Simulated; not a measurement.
All numbers below come from DFT PBE, scalar-relativistic, plane waves, PAW. All cells share a 420 eV cutoff and Γ-centred k meshes spaced at most about 0.3 Å⁻¹ (about 0.25 or finer for metals, 2π included). No spin polarisation.

Each guess is relaxed in cell and atoms at zero pressure, on a coarse mesh first where it starts far from rest and then on a converged one. The steps can't lower the symmetry of the start, but it can rise. Energies are static (0 K, no zero-point motion).

Two unrelaxed guesses for TiRu₂O₆:

A. (collinear spin from parallel moments)

```cif
data_structure
_symmetry_space_group_name_H-M 'C2'
_symmetry_Int_Tables_number 5
_cell_length_a 7.9037
_cell_length_b 4.5632
_cell_length_c 5.2894
_cell_angle_alpha 90.000
_cell_angle_beta 90.000
_cell_angle_gamma 90.000
_cell_volume 190.77
loop_
_atom_site_label
_atom_site_type_symbol
_atom_site_symmetry_multiplicity
_atom_site_Wyckoff_symbol
_atom_site_fract_x
_atom_site_fract_y
_atom_site_fract_z
_atom_site_occupancy
Ti1 Ti 2 a 0.00000 0.54700 0.00000 1
Ru1 Ru 4 c 0.72650 0.72650 0.33333 1
O1 O 4 c 0.55250 0.85550 0.21500 1
O2 O 4 c 0.79600 0.90100 0.54833 1
O3 O 4 c 0.65150 0.24350 0.88167 1
```

B. (collinear spin from parallel moments)

```cif
data_structure
_symmetry_space_group_name_H-M 'C2/m'
_symmetry_Int_Tables_number 12
_cell_length_a 14.0014
_cell_length_b 2.9319
_cell_length_c 4.6499
_cell_angle_alpha 90.000
_cell_angle_beta 91.960
_cell_angle_gamma 90.000
_cell_volume 190.77
loop_
_atom_site_label
_atom_site_type_symbol
_atom_site_symmetry_multiplicity
_atom_site_Wyckoff_symbol
_atom_site_fract_x
_atom_site_fract_y
_atom_site_fract_z
_atom_site_occupancy
Ti1 Ti 2 c 0.00000 0.00000 0.50000 1
Ru1 Ru 4 i 0.34230 0.00000 0.97989 1
O1 O 4 i 0.43647 0.00000 0.68507 1
O2 O 4 i 0.27481 0.50000 0.79736 1
O3 O 4 i 0.09764 0.00000 0.80853 1
```

Question: Which guess leads to the lower structure, and by how much?

Answer: B ends lower, by 240 meV/atom. A: C2 at 10.6 Å³/atom → C2 at 12.1 Å³/atom; B: C2/m at 10.6 Å³/atom → C2/m at 11.5 Å³/atom. Counting O atoms around Ru and Ti (those within 1.25 times the shortest such distance or 1.15 times the sum of covalent radii), the end of A has Ti 4, Ru 5 and the end of B has Ti 6, Ru 6. End of A. Conventional cell: a = 8.056 Å, b = 4.755 Å, c = 5.714 Å, β = 95.2°. Ti has 4 O at 1.82–1.87 Å, 2 Ru at 2.78 Å, 2 O at 2.85 Å, 2 O at 3.23 Å and 2 Ru at 3.25 Å; Ru is surrounded by 2 O at 1.84 Å, 3 O at 1.97–2.11 Å, 1 O at 2.73 Å, 1 Ti at 2.78 Å and 1 Ti at 3.25 Å; around O on its first site lie 1 Ti at 1.82 Å and 1 Ru at 1.97 Å; 2 more sites not described. End of B. Conventional cell: a = 14.324 Å, b = 3.050 Å, c = 4.764 Å, β = 93.9°. Around Ti lie 6 O at 1.98–2.00 Å; Ru has 6 O at 1.98–1.99 Å; around O on its first site lie 2 Ti at 1.98 Å and 1 Ru at 1.98 Å; 2 more sites not described.

Ends held by symmetry can be saddle points.
